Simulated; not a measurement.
**BN, a known structure type with other elements, at an estimated volume**

```xyz
8
Lattice="3.6113 0.0000 0.0000 0.0000 4.7958 0.0000 0.0000 0.0000 2.7780" Properties=species:S:1:pos:R:3 pbc="T T T"
N     0.4514    0.8632    0.6945
N     3.1599    3.9326    2.0835
N     2.2570    1.5347    2.0835
N     1.3542    3.2611    0.6945
B     2.3112    0.1774    0.6945
B     1.3001    4.6184    2.0835
B     0.5056    2.2205    2.0835
B     3.1057    2.5753    0.6945
```

Method: PBE, no spin polarisation; PAW, plane waves to 420 eV, 7×6×9 Γ-centred mesh, fermi-dirac occupations (width 0.1 eV), atoms fixed.

**Formation energy.** 1.93 eV an atom against the elements' usual phases (free molecules for gases, crystals otherwise, with no correction for O₂ or N₂), so at this geometry it isn't bound against them. Relaxing would lower it.
**Forces.** The largest is on B6 (and as large on other atoms): 3.84 eV/Å, components (-3.54, -1.48, 0.00). It makes 128° with the line to a nearest neighbour, B5 at 1.75 Å.
**Stress.** The pressure is 5.9 GPa (compression positive), so with the atoms held at these fractions the cell would first expand; the forces are large, so a full relaxation may end otherwise. The principal stresses -6.6, 5.8, 18.4 GPa differ, so its shape would change too.
**Charges.** Bader charges in e: B +1.08, N -1.08. In the mean B gives up most and N takes most.
**At the Fermi level.** It is a metal, with about 0.92 states/eV a cell as the mean within 0.25 eV of the Fermi level, mostly N p (72 %) and B p (14 %).

Origin: a known structure type with other elements, at an estimated volume, so it need not be a known compound. Caveats: atoms or cell far from equilibrium.

The run behind this (8 atoms in its input) took 81 s on one thread (processor not recorded). The program was a development build.
